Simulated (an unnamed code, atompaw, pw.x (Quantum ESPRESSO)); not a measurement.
## From atom to crystal: PAW (atompaw) potential for germanium (Ge)

atompaw 4.2.0.5 input, output lines left out:

```
Ge 32
GGA-PBE scalarrelativistic loggrid 1500 logderivrange -3 5 201
4 4 3 0 0 0
4 1 2
0 0 0
c
c
c
v
c
c
v
c
2
2.95 2.30 2.30 2.65
y
0.7
n
y
0.2
n
y
-0.2
y
2.3
n
custom rrkj vanderbiltortho sinc
3 0 ultrasoft
2.95
1.25
2.70
2.70
2.20
2.95
```

Atomic tests: cutoffs needed: 6 Ry and 10 Ry (the cutoffs (Ry, on a coarse ladder) from which the occupation-weighted sum of valence levels, in a spherical-Bessel basis at the reference potential, stays within 10 and 1 mRy of its value at 400 Ry); ghost test: ghost states, extra bound levels that the all-electron valence spectrum of the same l lacks: s at -4.3 eV, d at -2.44 eV; a true bound ghost makes a file unfit for plane-wave use (spherical-Bessel basis up to 400 Ry, 20 bohr box); lowest eigenvalue of the overlap operator: 0.09 (s channel).

Crystal test: diamond Ge in pw.x 7.5, no spin, 8³ k-points, Fermi–Dirac smearing 0.01 Ry, cutoffs 40/400 Ry. The lattice is a test structure that the element need not adopt, and mesh and smearing are coarse.

pw.x input:

```
&control
  calculation='scf', prefix='x', pseudo_dir='./', outdir='./tmp', tstress=.true., disk_io='none'
/
&system
  ibrav=0, nat=2, ntyp=1, ecutwfc=40, ecutrho=400, nbnd=11,
  occupations='smearing', smearing='fd', degauss=0.01
/
&electrons
  conv_thr=1e-09, mixing_beta=0.4, electron_maxstep=70
/
ATOMIC_SPECIES
Ge 1.0 Ge.UPF
CELL_PARAMETERS angstrom
  0.00000000 2.88253474 2.88253474
  2.88253474 0.00000000 2.88253474
  2.88253474 2.88253474 0.00000000
ATOMIC_POSITIONS crystal
Ge 0.0000 0.0000 0.0000
Ge 0.2500 0.2500 0.2500
K_POINTS automatic
8 8 8 0 0 0
```

```bash
pw.x < Ge.scf.in > Ge.scf.out
```

Task: How does the run end?

Result: Failed: no self-consistency to 1e-9 Ry within 70 iterations. The largest radius (2.95 bohr) exceeds half the bond length (2.36 bohr), so the spheres overlap, which is one possible source of error among others. Note: ghost states, extra bound levels that the all-electron valence spectrum of the same l lacks: s at -4.3 eV, d at -2.44 eV. A true bound ghost makes a file unfit for plane-wave use. The logarithmic derivative shows an extra or strongly shifted pseudo pole above the reference energy (s near -0.30 Ry). The log shows:

```
     lattice parameter (alat)  =       7.7035  a.u.
     unit-cell volume          =     323.2587 (a.u.)^3
     number of electrons       =         8.00
     number of Kohn-Sham states=           11
     kinetic-energy cutoff     =      40.0000  Ry
     charge density cutoff     =     400.0000  Ry
     scf convergence threshold =      1.0E-09
     Exchange-correlation= SLA PW PBX PBC
     number of k points=    29  Fermi-Dirac smearing, width (Ry)=  0.0100
     iteration #  1     ecut=    40.00 Ry     beta= 0.40
     total energy              =    -328.23407166 Ry
     estimated scf accuracy    <       0.03706372 Ry
     iteration #  2     ecut=    40.00 Ry     beta= 0.40
     total energy              =    -328.22938238 Ry
     estimated scf accuracy    <       0.01147123 Ry
     iteration #  3     ecut=    40.00 Ry     beta= 0.40
     c_bands:  5 eigenvalues not converged
     total energy              =    -328.69529154 Ry
     estimated scf accuracy    <     209.72822874 Ry
     iteration #  4     ecut=    40.00 Ry     beta= 0.40
     negative rho (up, down):  1.014E-03 0.000E+00
     total energy              =    -327.20089275 Ry
     estimated scf accuracy    <     174.40639501 Ry
     [... 62 iterations left out ...]
     iteration # 67     ecut=    40.00 Ry     beta= 0.40
     total energy              =    -328.23558218 Ry
     estimated scf accuracy    <       0.00000511 Ry
     iteration # 68     ecut=    40.00 Ry     beta= 0.40
     total energy              =    -328.23585161 Ry
     estimated scf accuracy    <       0.00315931 Ry
     iteration # 69     ecut=    40.00 Ry     beta= 0.40
     total energy              =    -328.23578539 Ry
     estimated scf accuracy    <       0.00521738 Ry
     iteration # 70     ecut=    40.00 Ry     beta= 0.40
     total energy              =    -328.23575952 Ry
     estimated scf accuracy    <       0.00357819 Ry
     convergence NOT achieved after  70 iterations: stopping
     Message from routine punch:
     Nothing written, as per user request (disk_io='none')
```
